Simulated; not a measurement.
Trial structure of Ti₃NO₂, not yet relaxed:

Space group P-62m (No. 189). a = 5.109 Å, b = 5.109 Å, c = 3.151 Å, α = 90.00°, β = 90.00°, γ = 120.00°
```
atom  site  symmetry       x       y       z
  Ti    3f       m2m  0.0000  0.6667  0.0000
   N    1b      -62m  0.0000  0.0000  0.5000
   O    2d      -6.. 0.6667  0.3333  0.5000
```

All numbers below come from an electronic-structure code, DFT PBE, scalar-relativistic, plane waves, PAW. Plane waves to 420 eV, a k mesh through Γ of 6×6×6 on the computed 6-atom cell and Gaussian smearing (0.10 eV); collinear spin from starting moments -1.0 -1.0 -1.0 0.0 0.0 0.0 μB.

Energies over the elements count from the elements' standard structures at the same level (N₂, O₂ as molecules), with no fitted energy shifts.

**Question.** Estimate its pressure, forces and energy as it stands.

**Answer.** The pressure is -31.3 GPa (the mean over three directions, positive in compression), the largest force is 0.88 eV/Å, and the energy is −1.79 eV/atom against the elements. The shortest distance is 2.32 Å.

**Question.** Is it a good guess?

**Answer.** A rough one: relaxing gains about 0.35 eV/atom (the start's value is from the coarse mesh, so the gain is rough) in 11 ionic steps and ends at −2.13 eV/atom on the finer mesh. The symmetry stays P-62m (No. 189). The volume per atom shrinks by 17.5 %, from 11.9 to 9.8 Å³. The shortest distance goes from 2.32 Å (Ti–N and Ti–O) to 2.13 Å (Ti–N). Conventional cell: a = 4.949 Å, c = 2.769 Å. Ti has 2 N at 2.13 Å, 4 O at 2.17 Å and 8 Ti at 2.77–2.89 Å; around N lie 6 Ti at 2.13 Å; O has 6 Ti at 2.17 Å.

The last run used a 12×12×14 mesh (in the run's order of axes) for its 6-atom cell and Gaussian smearing of 0.10 eV. An odd number of electrons in the primitive cell allows no gap without spin; a larger cell or a magnetic state could open one. The relaxation can't lower the symmetry of the start, and the grade says only how near the guess is to its own end. Symmetry constrained the relaxation, so the result can be a saddle point. Another cell of Ti3NO2 relaxed alike, in P2_1/m, lies 42 meV/atom lower, so this cell isn't the stable form at this level.

Wall time of the runs, where recorded: PBE single point (6 atoms), 14 s; PBE cell relaxation (3 runs, 6 to 12 atoms), 34 s to 3.6 min each. They ran on one thread of Intel Xeon 6975P-C (Granite Rapids). Launch command: `dft run input.yaml --threads 1 --pin off --max-ram 2560MiB --backend cpu --events-out ev --progress --plain --runs-dir out`. Each time covers all that its run computed. The hosts were shared, so the times are rough. The program was a development build.
